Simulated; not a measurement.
**A van 't Hoff estimate for BH(CH3)2 + CH4N2O ⇌ B(CH3)2(NH2) + CH3NO**

Species: BH(CH3)2, singlet; CH4N2O (urea) `NC(N)=O`, singlet; B(CH3)2(NH2), singlet; CH3NO (formamide) `NC=O`, singlet. The partners trade H for NH2: B–H and C–NH2 bonds give way to B–NH2 and C–H.

The electronic reaction energy at CCSD(T)/CBS estimate is -130.9 kJ/mol. Shapes: PBE0-D4/def2-TZVP. Flexible molecules stand in one conformer, not always the lowest. Programs: an electronic-structure code. Enthalpy and entropy come from rigid-rotor, harmonic-oscillator sums on unscaled PBE0-D4/def2-TZVP wavenumbers, ideal gases at 1 bar; R ln 2 is added for the mirror twin of the chiral shape of CH4N2O. Symmetry numbers: BH(CH3)2 2, CH4N2O 2, B(CH3)2(NH2) 2, CH3NO 1. R = 8.3145 J/(mol K).

```
T (K)  ΔH (kJ/mol)  ΔS (J/(mol K))
  700       -125.8            +0.8
 1000       -126.6            -0.1
 1300            ?               ?
```

Work out ln K at 700 and 1000 K, and from these estimate it at 1300 K.


1. 700 K: ΔG = -125.8 − 700 × (+0.8)/1000 = -126.4 kJ/mol; ln K = −ΔG/RT = +21.72.
2. 1000 K: ΔG = -126.6 − 1000 × (-0.1)/1000 = -126.5 kJ/mol; ln K = −ΔG/RT = +15.21.
3. Slope against 1000/T: (+15.21 − (+21.72))/(1.0000 − 1.4286) = +15.19, that is −ΔH/R with ΔH near -126 kJ/mol.
4. 1300 K: ln K = +21.72 + (+15.19) × (0.7692 − 1.4286) = +11.70.

The full sums give ΔH = -127.2 kJ/mol, ΔS = -0.7 J/(mol K), ΔG = -126.3 kJ/mol and ln K = +11.68 at 1300 K, so the line is off by +0.02 in ln K; without rounding the miss is +0.02, from the change of ΔH with temperature. The products are favoured over this whole range. An error of 10 kJ/mol in the energy moves ln K by 0.9 at 1300 K. Soft modes are treated as harmonic, which can err either way at these temperatures; the lowest are those of BH(CH3)2 (94 cm⁻¹), B(CH3)2(NH2) (68 cm⁻¹), CH3NO (243 cm⁻¹). Other conformers aren't counted. The CBS estimate extrapolates MP2 from def2-TZVPP and def2-QZVPP and adds CCSD(T) − MP2 in the triple-zeta set, cores frozen.

The exchange is driven by enthalpy: the entropy change is almost nil, so ΔG barely moves between 700 and 1300 K, and ln K falls mainly because a nearly constant free energy is divided by a growing RT. The small entropy term is reasonable for a reaction that turns two molecules into two others of similar kind, with no net gain or loss of translational freedom.

The large exothermicity most likely originates at boron. In dimethylborane its empty p orbital gets only weak hyperconjugative help from the methyl groups, whereas in the aminoborane the nitrogen lone pair donates into it, adding π character to an already strong, polar B–N σ bond. Urea does give up one amino donor to its carbonyl group, but the two donors compete for the same π* orbital, and formamide keeps the remaining one, so the loss of conjugation is only partial.

The result describes exchange equilibrium among these four monomers, not the yield of a heated mixture, in which urea could also break down to ammonia and isocyanic acid.

Cost: 4 of the runs behind this (PBE0-D4/def2-TZVP vibrational analysis; inputs of 6 to 12 atoms) took 7 s to 3.2 min of wall time each, on 2 to 4 threads of AMD EPYC 9R45 or Arm Neoverse V1 (where recorded). Some hosts were shared, so the times are rough. The program was a development build.
